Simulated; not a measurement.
Method: DFT PBE, scalar-relativistic, plane waves, PAW. Each cell gets a short relaxation within its symmetry: 420 eV, a coarse mesh through Γ, smearing of 0.2 eV, at most 16 steps to 0.08 eV/Å and 0.8 GPa. No spin polarisation. Energies are free energies per atom, good to about 0.1 eV/atom between metallic cells, end volumes are rough, and groups of ends are read at 0.1 Å.

Two unrelaxed guesses for NbHg3Sb4:

A.

```cif
data_structure
_symmetry_space_group_name_H-M 'R-3m:H'
_symmetry_Int_Tables_number 166
_cell_length_a 8.1787
_cell_length_b 8.1787
_cell_length_c 12.8151
_cell_angle_alpha 90.000
_cell_angle_beta 90.000
_cell_angle_gamma 120.000
_cell_volume 742.38
loop_
_atom_site_label
_atom_site_type_symbol
_atom_site_symmetry_multiplicity
_atom_site_Wyckoff_symbol
_atom_site_fract_x
_atom_site_fract_y
_atom_site_fract_z
_atom_site_occupancy
Nb1 Nb 3 b 0.33333 0.66667 0.16667 1
Hg1 Hg 9 e 0.16667 0.33333 0.33333 1
Sb1 Sb 3 a 0.00000 0.00000 0.00000 1
Sb2 Sb 9 d 0.16667 0.33333 0.83333 1
```

B.

```cif
data_structure
_symmetry_space_group_name_H-M 'P6/mmm'
_symmetry_Int_Tables_number 191
_cell_length_a 5.3461
_cell_length_b 5.3461
_cell_length_c 8.4283
_cell_angle_alpha 90.000
_cell_angle_beta 90.000
_cell_angle_gamma 120.000
_cell_volume 208.61
loop_
_atom_site_label
_atom_site_type_symbol
_atom_site_symmetry_multiplicity
_atom_site_Wyckoff_symbol
_atom_site_fract_x
_atom_site_fract_y
_atom_site_fract_z
_atom_site_occupancy
Nb1 Nb 1 b 0.00000 0.00000 0.50000 1
Hg1 Hg 3 f 0.50000 0.00000 0.00000 1
Sb1 Sb 3 g 0.50000 0.00000 0.50000 1
Sb2 Sb 1 a 0.00000 0.00000 0.00000 1
```

Question: Which is lower as given, and which after relaxing?

Answer: As given, A is lower by 0.77 eV/atom. Relaxed, B is lower by 0.24 eV/atom, so the order turns round. A goes from R-3m at 30.9 Å³/atom to Pm-3m at 26.6 Å³/atom and gains 0.17 eV/atom. B goes from P6/mmm at 26.1 Å³/atom to P6/mmm at 25.7 Å³/atom and gains 1.18 eV/atom. The closest pair in A goes from Hg–Sb, Nb–Hg and Sb–Sb at 3.18 Å to Hg–Sb, Nb–Hg and Sb–Sb at 2.99 Å. The closest pair in B goes from Hg–Sb, Nb–Sb and Hg–Hg at 2.67 Å to Hg–Sb and Nb–Sb at 2.86 Å. At the end: counting Sb atoms around Hg and Nb (those within 1.25 times the shortest such distance or 1.15 times the sum of covalent radii; a plus sign parts nearer from farther groups; the shortest distance is added where it is long for a bond), A has Nb 12+8 from 4.2 Å, Hg 4 and B has Nb 2+6, Hg 2+2. A holds Sb–Sb bonds in all directions (shortest 2.99 Å); in B the shortest Sb–Sb distance is 3.22 Å, near bonding range too.

Spin–orbit coupling, which can matter for Hg and Sb, is left out.

Cost: of two of the runs behind this (PBE cell relaxation; inputs of 8 atoms), the shorter took 53 s of wall time and the longer 2.3 min, on one thread of Arm Neoverse V1. Launch command: `dft run input.yaml --threads 1 --pin off --max-ram 2560MiB --backend cpu --events-out ev --progress --plain --runs-dir out`. The hosts were shared, and the program was a development build.
